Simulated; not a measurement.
**TiSe2 (1T monolayer) from LDA to hybrids**

All numbers come from an electronic-structure code. Note: simulated data, non-magnetic, for a generated structure that need not be the stable one.

The cell is a free-standing 1T monolayer of TiSe2; cell and atoms were relaxed with r2SCAN. In-plane lattice: a = 3.556 Å, b = 3.556 Å, γ = 120.0°; thickness between the outer nuclei 3.04 Å. Ti is surrounded by 6 Se at 2.55 Å; Se is surrounded by 3 Ti at 2.55 Å.

```cif
data_structure
_symmetry_space_group_name_H-M 'P 1'
_symmetry_Int_Tables_number 1
_cell_length_a 3.5565
_cell_length_b 3.5565
_cell_length_c 30.4903
_cell_angle_alpha 90.000
_cell_angle_beta 90.000
_cell_angle_gamma 120.000
_cell_volume 333.99
loop_
_atom_site_label
_atom_site_type_symbol
_atom_site_fract_x
_atom_site_fract_y
_atom_site_fract_z
_atom_site_occupancy
Ti1 Ti 0.00000 0.00000 0.29518 1
Se1 Se 0.33333 0.66667 0.34501 1
Se2 Se 0.66667 0.33333 0.24534 1
```
The sheet repeats along a and b alone.

Relaxed lattice by functional, symmetry kept:
```
functional   k mesh  a (Å)  thickness (Å)
       PBE    6×6×1  3.532           3.11
    r2SCAN  12×12×1  3.556           3.04
    PBEsol  12×12×1  3.458           3.12
       LDA  12×12×1  3.423           3.10
     HSE06    6×6×1  3.562           3.01
```

Band edges at fixed r2SCAN geometry:

| level | k mesh | gap (eV) | kind | edges | least direct gap (eV) |
| --- | --- | --- | --- | --- | --- |
| LDA | 12×12×1 | none (overlap 0.41) | – | – | – |
| PBE | 12×12×1 | none (overlap 0.40) | – | – | – |
| PBE+SOC | 12×12×1 | none (overlap 0.41) | – | – | – |
| r2SCAN | 12×12×1 | none (overlap 0.18) | – | – | – |
| HSE06 | 6×6×1 | 0.15 | indirect | Γ → M | 0.59 |

All runs use a smearing of 0.02 eV.
Wave cutoffs: 420 eV, 500 eV (r2SCAN).

HSE06 gives an indirect gap of 0.15 eV, from Γ to M; the least direct gap is 0.59 eV at Γ. PBE+SOC gives no gap: the lowest nominally empty band dips 0.41 eV below the top of the last filled one (its bottom at M, the top at Γ), so the cell is a metal or semimetal at this level.

The levels disagree on the kind of gap: indirect with HSE06; no gap with LDA, PBE, PBE+SOC, r2SCAN.

Only the levels marked +SOC include spin-orbit coupling.

The meshes of the hybrids are coarse, so their gaps aren't converged to the digits shown.

Cost: 10 timed runs behind this (inputs of 3 atoms) took 4.7 to 73 s of wall time each (median 8.6 s), on 2 threads of AMD EPYC 7R13 (Zen 3), plus one NVIDIA H100 GPU for 7 of the runs. Of these: LDA single point, 4.7 s on 2 threads; LDA relaxation, 7.1 s on one NVIDIA H100 GPU, with 2 threads; r2SCAN relaxation, 8.3 s on one NVIDIA H100 GPU, with 2 threads; r2SCAN single point, 12 s on 2 threads; PBEsol relaxation, 12 s on one NVIDIA H100 GPU, with 2 threads; HSE06 relaxation, 73 s on one NVIDIA H100 GPU, with 2 threads. The times give a sense of scale, and aren't a controlled comparison. The hosts were shared with other jobs. The program was a development build.
